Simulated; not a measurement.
Input

```yaml
crystal:
  lattice:
    - [14.0, 0.0, 0.0]
    - [0.0, 14.4, 0.0]
    - [0.0, 0.0, 14.8]
  atoms:
    - { symbol: Sn, position: [0.5, 0.5, 0.5], spin: 0.01 }
  symmetry: { detect: false, time_reversal: true }
hamiltonian:
  xc: r2scan
  pseudopotentials:
    kind: paw
    paw:
      Sn: "pseudopotentials/Sn.paw"
basis:
  ecutwfc: 500
  fft_grid_basis: typed
kpoints:
  mp_grid: { grid: [1, 1, 1], shift: [0, 0, 0] }
magnetization:
  spin_polarized: true
scf:
  occupations: { method: fermi_dirac, width: 0.01 }
```

and its output:

```
Engine: dft, x86_64-unknown-linux-gnu
Pseudopotentials: kind: paw
Pseudopotential: Sn, paw, valence charge 14, recommended cutoff 500 eV (meta_gga) 
Functional definition: r2SCAN
  parameter k0 = 0.174
  parameter k1 = 0.065
  parameter a1 = 4.9479
  exchange = r2scan_x(k0 = k0, k1 = k1, a1 = a1)
  correlation = r2scan_c
Crystal: 1 atoms, lattice volume = 2983.680 Å³
Basis set: ecut = 500 eV, 75747 PW (Γ), exchange–correlation on 432×432×432 points (64 copies of the dense FFT grid, shifted against one another)
Bands: 12, of which v1, the nominal top of the filled ones, is band 7 counted from 1 (6 counted from 0)
Symmetry: 1 space group operations
k-points: 1
Non-local potential: Sn, projectors of the file, l = 0: 2, l = 1: 2, l = 2: 2, l = 3: 2
PAW form: soft (Blöchl's): semilocal exchange-correlation on the pseudo side does not see the compensation charge
PAW frozen core: Sn, regenerated for the run's functional (the file was generated under x = pbe(κ = 0.804, μ = 0.2195149727645171), c = pbe(β = 0.06672455060314922))
PAW one-centre angular grid: Sn, 590 points (default); XC on 249 of its mesh's 2787 points in the sphere
Initial density: superposition of atomic densities (neutral atoms: chi_scale 0, normalization atom)
Starting moments: Σ|m| = 0.01 μB on 1 of 1 site
Initial wavefunctions: pseudopotential atomic-orbital guess
Functional: x = r2scan, c = r2scan; τ floored in thin density (d = 2e-4 eV/Å³)
iter 1 solved again at ethr=2.26e-5 eV; its pass at ethr=3.10e-3 eV (dr2=3.16e-3 eV) is discarded
SCF iter   1: F=—  HF=-6034.343360 eV  |F-HF|=—  |Δ(HF+E_count)|=         —  Δρ=3.55e-4 (↑3.18e-4 ↓3.55e-4)  dr2=2.57e-3  dr2_τ=3.97e-5  dr2_m=1.71e-3  M=0.204 μB ∫|m|=0.204 μB  β_m=1.00  ethr=2.26e-5  ⟨swp⟩=7.0  Hψ=234  notcnv=0
spin=Collinear: Resta preconditioning applied to the charge; magnetization (m = ρ↑ − ρ↓) channel mixes plain (no charge-response kernel on spin).
SCF iter   2: F=—  HF=-6034.487461 eV  |F-HF|=—  |Δ(HF+E_count)|=   1.44e-1  Δρ=2.34e-3 (↑2.34e-3 ↓2.33e-3)  dr2=1.06e-3  dr2_τ=2.37e-3  dr2_m=1.49e-1  M=2.000 μB ∫|m|=2.000 μB  β_m=1.00  ethr=1.84e-5  ⟨swp⟩=6.0  Hψ=60  notcnv=0  κ⁻¹=1.0e0(r=1)
SCF iter   3: F=—  HF=-6035.243770 eV  |F-HF|=—  |Δ(HF+E_count)|=   7.56e-1  Δρ=2.34e-4 (↑2.33e-4 ↓2.34e-4)  dr2=2.17e-3  dr2_τ=6.14e-6  dr2_m=1.39e-3  M=2.000 μB ∫|m|=2.000 μB  β_m=1.00  ethr=7.60e-6  ⟨swp⟩=9.5  Hψ=132  notcnv=0  defer=2  κ⁻¹=9.2e-2(r=2)
SCF iter   4: F=—  HF=-6035.244791 eV  |F-HF|=—  |Δ(HF+E_count)|=   1.02e-3  Δρ=1.40e-4 (↑1.40e-4 ↓5.34e-5)  dr2=3.31e-3  dr2_τ=2.12e-6  dr2_m=1.01e-4  M=2.000 μB ∫|m|=2.000 μB  β_m=1.00  ethr=7.60e-6  ⟨swp⟩=6.5  Hψ=74  notcnv=0  defer=2  κ⁻¹=9.0e-2(r=3)
SCF iter   5: F=—  HF=-6035.246484 eV  |F-HF|=—  |Δ(HF+E_count)|=   1.69e-3  Δρ=8.56e-4 (↑8.56e-4 ↓6.00e-5)  dr2=5.00e-2  dr2_τ=6.80e-5  dr2_m=4.60e-3  M=2.000 μB ∫|m|=2.000 μB  β_m=1.00  ethr=7.60e-6  ⟨swp⟩=3.5  Hψ=43  notcnv=0  defer=2  κ⁻¹=6.4e-4(r=4)
...
SCF iter  49: F=-6035.370882 eV  HF=-6035.353262 eV  |F-HF|=1.76e-2  |Δ(HF+E_count)|=   1.24e-3  Δρ=8.30e-4 (↑8.30e-4 ↓4.26e-4)  dr2=9.73e-2  dr2_τ=9.46e-5  dr2_m=1.29e-3  M=2.000 μB ∫|m|=2.012 μB  β_m=1.20  ethr=7.60e-6  ⟨swp⟩=7.0  Hψ=87  notcnv=0  defer=3  κ⁻¹=1.0e-2(r=4)
SCF iter  50: F=-6034.690063 eV  HF=-6035.678445 eV  |F-HF|=9.88e-1  |Δ(HF+E_count)|=   3.25e-1  Δρ=7.65e-3 (↑7.65e-3 ↓4.00e-3)  dr2=5.43e0  dr2_τ=7.86e0  dr2_m=4.01e-1  M=0.000 μB ∫|m|=1.607 μB  β_m=1.20  ethr=7.60e-6  ⟨swp⟩=9.0  Hψ=141  notcnv=0  defer=5  κ⁻¹=6.4e-6(r=5)
SCF iter  51: F=-6034.744141 eV  HF=-6035.482331 eV  |F-HF|=7.38e-1  |Δ(HF+E_count)|=   1.96e-1  Δρ=7.18e-3 (↑7.18e-3 ↓3.92e-3)  dr2=4.80e0  dr2_τ=2.83e0  dr2_m=3.67e-1  M=-0.000 μB ∫|m|=1.595 μB  β_m=1.20  ethr=7.60e-6  ⟨swp⟩=8.0  Hψ=91  notcnv=0  defer=3  κ⁻¹=4.9e-7(r=6)
SCF iter  52: F=-6034.875018 eV  HF=-6035.042314 eV  |F-HF|=1.67e-1  |Δ(HF+E_count)|=   4.40e-1  Δρ=4.83e-3 (↑4.83e-3 ↓2.65e-3)  dr2=2.18e0  dr2_τ=1.03e-1  dr2_m=1.65e-1  M=0.509 μB ∫|m|=1.533 μB  β_m=1.20  ethr=7.60e-6  ⟨swp⟩=9.0  Hψ=109  notcnv=0  defer=3  κ⁻¹=3.4e-6(r=7)
SCF iter  53: F=-6035.311648 eV  HF=-6035.118216 eV  |F-HF|=1.93e-1  |Δ(HF+E_count)|=   7.59e-2  Δρ=2.20e-3 (↑2.20e-3 ↓3.80e-4)  dr2=2.26e-1  dr2_τ=2.84e-2  dr2_m=4.18e-2  M=2.000 μB ∫|m|=2.053 μB  β_m=1.20  ethr=7.60e-6  ⟨swp⟩=10.0  Hψ=114  notcnv=0  defer=2  κ⁻¹=4.0e-6(r=8)
SCF iter  54: F=-6035.362898 eV  HF=-6035.315178 eV  |F-HF|=4.77e-2  |Δ(HF+E_count)|=   1.97e-1  Δρ=1.06e-3 (↑1.06e-3 ↓2.63e-4)  dr2=4.54e-2  dr2_τ=1.18e-3  dr2_m=1.07e-2  M=2.000 μB ∫|m|=2.027 μB  β_m=1.20  ethr=7.60e-6  ⟨swp⟩=9.0  Hψ=109  notcnv=0  defer=1  κ⁻¹=3.7e-6(r=8)
SCF iter  55: F=-6035.378466 eV  HF=-6035.369298 eV  |F-HF|=9.17e-3  |Δ(HF+E_count)|=   5.41e-2  Δρ=2.23e-4 (↑2.23e-4 ↓1.82e-4)  dr2=1.17e-3  dr2_τ=1.27e-5  dr2_m=9.59e-4  M=2.000 μB ∫|m|=2.015 μB  β_m=1.20  ethr=7.60e-6  ⟨swp⟩=10.5  Hψ=146  notcnv=0  defer=3  κ⁻¹=5.0e-6(r=8)
SCF iter  56: F=-6035.379771 eV  HF=-6035.376707 eV  |F-HF|=3.06e-3  |Δ(HF+E_count)|=   7.41e-3  Δρ=3.20e-4 (↑3.20e-4 ↓1.48e-4)  dr2=9.90e-3  dr2_τ=1.62e-5  dr2_m=6.56e-4  M=2.000 μB ∫|m|=2.010 μB  β_m=1.20  ethr=7.60e-6  ⟨swp⟩=9.0  Hψ=99  notcnv=0  defer=2  κ⁻¹=4.4e-6(r=8)
SCF iter  57: F=-6035.380128 eV  HF=-6035.377161 eV  |F-HF|=2.97e-3  |Δ(HF+E_count)|=   4.53e-4  Δρ=1.27e-4 (↑1.22e-4 ↓1.27e-4)  dr2=1.88e-3  dr2_τ=5.69e-6  dr2_m=2.24e-4  M=2.000 μB ∫|m|=2.012 μB  β_m=1.20  ethr=7.60e-6  ⟨swp⟩=4.5  Hψ=88  notcnv=0  defer=3  κ⁻¹=2.9e-6(r=8)
SCF iter  58: F=-6035.380500 eV  HF=-6035.378869 eV  |F-HF|=1.63e-3  |Δ(HF+E_count)|=   1.71e-3  Δρ=9.30e-5 (↑9.22e-5 ↓9.30e-5)  dr2=9.91e-4  dr2_τ=2.83e-6  dr2_m=1.25e-4  M=2.000 μB ∫|m|=2.011 μB  β_m=1.20  ethr=7.60e-6  ⟨swp⟩=6.5  Hψ=65  notcnv=0  defer=3  κ⁻¹=1.3e-6(r=8)
SCF iter  59: F=-6035.380557 eV  HF=-6035.379149 eV  |F-HF|=1.41e-3  |Δ(HF+E_count)|=   2.80e-4  Δρ=8.61e-5 (↑8.61e-5 ↓8.57e-5)  dr2=8.69e-4  dr2_τ=2.44e-6  dr2_m=1.06e-4  M=2.000 μB ∫|m|=2.011 μB  β_m=1.20  ethr=7.08e-6  ⟨swp⟩=3.0  Hψ=42  notcnv=0  defer=2  κ⁻¹=2.3e-7(r=8)
SCF iter  60: F=-6035.380480 eV  HF=-6035.378736 eV  |F-HF|=1.74e-3  |Δ(HF+E_count)|=   4.13e-4  Δρ=9.83e-5 (↑9.83e-5 ↓9.75e-5)  dr2=1.10e-3  dr2_τ=3.15e-6  dr2_m=1.39e-4  M=2.000 μB ∫|m|=2.011 μB  β_m=1.20  ethr=6.21e-6  ⟨swp⟩=3.0  Hψ=44  notcnv=0  defer=2  κ⁻¹=1.5e-7(r=8)
SCF iter  61: F=-6035.380496 eV  HF=-6035.378809 eV  |F-HF|=1.69e-3  |Δ(HF+E_count)|=   7.29e-5  Δρ=9.63e-5 (↑9.63e-5 ↓9.55e-5)  dr2=1.06e-3  dr2_τ=3.04e-6  dr2_m=1.33e-4  M=2.000 μB ∫|m|=2.011 μB  β_m=1.20  ethr=6.21e-6  ⟨swp⟩=1.5  Hψ=33  notcnv=0  defer=2  κ⁻¹=1.4e-7(r=8)
SCF iter  62: F=-6035.380710 eV  HF=-6035.380301 eV  |F-HF|=4.10e-4  |Δ(HF+E_count)|=   1.49e-3  Δρ=4.01e-5 (↑4.01e-5 ↓2.27e-5)  dr2=1.18e-4  dr2_τ=7.88e-7  dr2_m=1.21e-5  M=2.000 μB ∫|m|=2.011 μB  β_m=1.20  ethr=6.21e-6  ⟨swp⟩=7.5  Hψ=84  notcnv=0  defer=2  κ⁻¹=2.6e-7(r=8)
SCF iter  63: F=-6035.380808 eV  HF=-6035.380604 eV  |F-HF|=2.03e-4  |Δ(HF+E_count)|=   3.04e-4  Δρ=2.44e-5 (↑2.44e-5 ↓1.58e-5)  dr2=7.03e-5  dr2_τ=1.45e-7  dr2_m=1.76e-6  M=2.000 μB ∫|m|=2.010 μB  β_m=1.20  ethr=8.39e-7  ⟨swp⟩=7.5  Hψ=80  notcnv=0  defer=2  κ⁻¹=9.9e-7(r=8)
SCF iter  64: F=-6035.380861 eV  HF=-6035.380737 eV  |F-HF|=1.24e-4  |Δ(HF+E_count)|=   1.32e-4  Δρ=1.75e-5 (↑1.75e-5 ↓1.29e-5)  dr2=3.30e-5  dr2_τ=1.87e-7  dr2_m=1.93e-6  M=2.000 μB ∫|m|=2.010 μB  β_m=1.20  ethr=5.02e-7  ⟨swp⟩=5.5  Hψ=57  notcnv=0  defer=3  κ⁻¹=4.1e-6(r=8)
```

The run was cut off at its time limit.

Run time: the run behind this was stopped at its time limit after 16 min of wall time on 2 threads (processor not recorded). The program was a development build.
